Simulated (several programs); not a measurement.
# What each method gives for PtSeTe (Janus 1T monolayer)

PtSeTe as a Janus 1T monolayer, relaxed with r2SCAN in the unnamed code, was computed with several methods. The sheet's in-plane cell has a = 3.850 Å, b = 3.850 Å (γ = 120.0°), and its outermost atoms lie 2.71 Å apart along the normal. Pt has 3 Se at 2.58 Å and 3 Te at 2.63 Å; Se has 3 Pt at 2.58 Å; Te has 3 Pt at 2.63 Å. No spin polarisation and no zero-point or thermal motion; the cell was built from a prototype and may be hypothetical.

```
Pt Se Te
1.0
     3.85020    0.00000    0.00000
    -1.92510    3.33437    0.00000
     0.00000    0.00000   30.29433
Pt Se Te
1 1 1
Direct
  0.00000 0.00000 0.29829
  0.33333 0.66667 0.34127
  0.66667 0.33333 0.25170
```
Periodic in the plane only; c spans the vacuum.

Gaps and times are for a single point on this cell. Times are rough, from shared hosts (AMD EPYC 7R13 Processor; Arm Neoverse V1; NVIDIA H100 80GB HBM3), and each method has its own mesh and cell size. PM6 (MOPAC), PM7 (MOPAC), GFN1-xTB (tblite), GFN2-xTB (tblite) treat a cluster of cells at its zone centre, which samples few k points: where these miss a band edge, the gap comes out too large for that reason alone. Gaps from k meshes are read at a limited set of points (mesh, symmetry points, PBE's band edges), so each method's own least gap may be somewhat smaller. xTB and the PM methods were fitted mostly to molecules, and can miss a solid's gap by electronvolts. Minimal bases can be far off for gaps. Times of the plane-wave ladder aren't listed, since it ran on unlike processors and cards. GLLB-SC's gap includes the derivative discontinuity. d marks a direct gap, i an indirect one (no mark: not told apart), a dash a value that wasn't computed or didn't pass its checks.

```tsv
method	kind	gap (eV)	atoms computed	processor time
GFN1-xTB (tblite)	tight binding	0.92	cluster	–
GFN2-xTB (tblite)	tight binding	0.56	cluster	–
PM7 (MOPAC)	semi-empirical	4.97	cluster	–
PBE+SOC	semilocal	0.71 i	3	–
light PBE (260 eV and a coarse mesh)	light plane-wave	0.99 i	3	7.5 s
PBE/single zeta (GPAW)	small basis	1.30 i	3	–
PM6 (MOPAC)	semi-empirical	3.60	cluster	–
LDA	semilocal	0.96 i	3	–
PBE	semilocal	1.00 i	3	–
HSE06	hybrid	1.48 i	3	–
PBE0	hybrid	2.12 i	3	–
LC-ωPBE	hybrid	5.54 i	3	–
HSE06+SOC	hybrid	1.17 i	3	–
r2SCANh	hybrid	1.57 i	3	–
r2SCAN	semilocal	1.16 i	3	–
GLLB-SC (GPAW)	model potential	1.33	3	–
```

Against HSE06 (1.48 eV) and with closed or daggered gaps left aside, the nearest gap at the points sampled is that of r2SCANh (+0.09 eV) and the farthest that of LC-ωPBE (+4.06 eV). HSE06 is only a yardstick of convenience, and nearness to it can be luck.

Only the rows marked +SOC include spin-orbit coupling.
